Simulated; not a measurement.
Level of theory: DFT PBE, scalar-relativistic, plane waves, PAW. All cells share a 420 eV cutoff and Γ-centred k meshes spaced at most about 0.3 Å⁻¹ (about 0.25 or finer for metals, 2π included). No spin polarisation.

These are static total energies at zero pressure.

Two relaxed structures of Ti3Br:

A.

```
Ti Br
1.0
     4.08409    0.00000    0.00000
     0.00000    4.08409    0.00000
     0.00000    0.00000    4.08409
Ti Br
3 1
Direct
  0.00000 0.50000 0.50000
  0.50000 0.00000 0.50000
  0.50000 0.50000 0.00000
  0.00000 0.00000 0.00000
```

B.

```
Ti Br
1.0
     4.27303    2.46704    1.07983
    -4.27303    2.46704    1.07983
     0.00000   -4.93407    1.07983
Ti Br
3 1
Cartesian
  0.0000 -2.0436 1.6275
  -1.7698 1.0218 1.6275
  1.7698 1.0218 1.6275
  0.0000 0.0000 3.2136
```

Problem. Which form is favoured at zero pressure, and by what margin per atom?

Solution. B is lower, by 0.33 eV/atom. A has space group Pm-3m (No. 221), 17.0 Å³/atom and no gap on its mesh; B has space group R3m (No. 160), 17.1 Å³/atom and no gap. Counting Ti atoms around Br (those within 1.25 times the shortest such distance or 1.15 times the sum of covalent radii; a plus sign parts nearer from farther groups), A has Br 12 and B has Br 6+3. In A, around Ti lie 4 Br at 2.89 Å and 8 Ti at 2.89 Å; Br is surrounded by 12 Ti at 2.89 Å. In B, around Ti lie 2 Br at 2.59–2.63 Å, 4 Ti at 2.79 Å, 1 Br at 2.95 Å, 6 Ti at 3.24–3.36 Å and 2 Ti at 3.54 Å; around Br lie 6 Ti at 2.59–2.63 Å, 3 Ti at 2.95 Å and 2 Br at 3.24 Å. Origin: A, invented; B, invented, then shaken at random and relaxed again.

In Pm-3m, R3m an odd number of electrons in the primitive cell allows no gap without spin; a larger cell or a magnetic state could open one. A magnetic state wasn't ruled out in cells without spin, among them R3m. Cells relaxed within their symmetry can be saddle points.
